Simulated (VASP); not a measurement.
**TiN (a cell with a defect): relaxation of cell and atoms with PBE**

TiN (a cell with a defect):

```
Ti N
1.0
     4.24000    0.00000    0.00000
     0.00000    4.24000    0.00000
     0.00000    0.00000    4.24000
Ti N
3 3
Direct
  0.00000 0.50000 0.50000
  0.50000 0.00000 0.50000
  0.50000 0.50000 0.00000
  0.50000 0.00000 0.00000
  0.00000 0.50000 0.00000
  0.00000 0.00000 0.50000
```

The cell was built by a generator and needn't be a form met in nature.

- Program: VASP 6.6.1
- Task: relaxation of cell and atoms
- Functional: PBE
- Potentials or basis: VASP PAW PBE potentials, release 64 (Ti_sv, N)
- Cutoff: 600 eV
- k mesh: 10 × 10 × 10
- Occupations: methfessel-paxton, width 0.2 eV
- Spin: no spin polarisation
- Further INCAR settings: ALGO = Normal; EDIFF = 1e-06; IBRION = 2; EDIFFG = -0.02; NSW = 60; ISIF = 3

| Property | Result |
| --- | --- |
| Relaxed volume | 11.73 Å³/atom |
| Relaxed cell | a = 4.129 Å, b = 4.129 Å, c = 4.129 Å, α = 90.00°, β = 90.00°, γ = 90.00° |
| Space group after relaxing (to 0.05 Å) | Pm-3m (No. 221) |
| Energy gained by relaxing | 46.5 meV/atom |
| Ionic steps | 3 |
| Pressure after relaxing | -0.3 GPa |
| Band gap on the k mesh | none (metal or under the smearing width) |

Step by step:
| step | energy change (eV) | largest force (eV/Å) | pressure (GPa) | volume (Å³) |
| --- | --- | --- | --- | --- |
| 1 | 0.0000 | 0.0000 | -14.03 | 76.23 |
| 2 | 0.0629 | 0.0000 | 20.73 | 64.60 |
| 3 | -0.2788 | 0.0000 | -0.25 | 70.38 |

Final structure:
```yaml
crystal:
  lattice:
    - [4.12875, 0.00000, 0.00000]
    - [0.00000, 4.12875, 0.00000]
    - [0.00000, 0.00000, 4.12875]
  atoms:
    - { symbol: Ti, position: [0.00000, 0.50000, 0.50000] }
    - { symbol: Ti, position: [0.50000, 0.00000, 0.50000] }
    - { symbol: Ti, position: [0.50000, 0.50000, 0.00000] }
    - { symbol: N, position: [0.50000, 0.00000, 0.00000] }
    - { symbol: N, position: [0.00000, 0.50000, 0.00000] }
    - { symbol: N, position: [0.00000, 0.00000, 0.50000] }
```

Levels at points of the mesh, in eV from the Fermi level:
```tsv
k point	band 22	band 23	band 24	band 25	band 26	band 27	band 28	band 29
(0.00, 0.00, 0.00)	-1.02	-0.91	-0.91	-0.91	0.25	0.25	0.25	2.00
(0.50, 0.00, 0.00)	-1.86	-1.16	-0.91	-0.91	-0.58	1.04	1.04	1.50
(0.50, 0.50, 0.00)	-2.50	-2.50	-1.06	-0.29	0.49	0.49	0.76	2.25
(0.50, 0.50, 0.50)	-4.00	-0.14	-0.14	-0.03	-0.03	-0.03	0.52	3.07
```

Run time: 120 s on 4 MPI ranks on Intel(R) Xeon(R) Platinum 8259CL CPU @ 2.50GHz (Skylake/Cascade Lake), on a shared host, peak memory 0.29 GiB a rank.
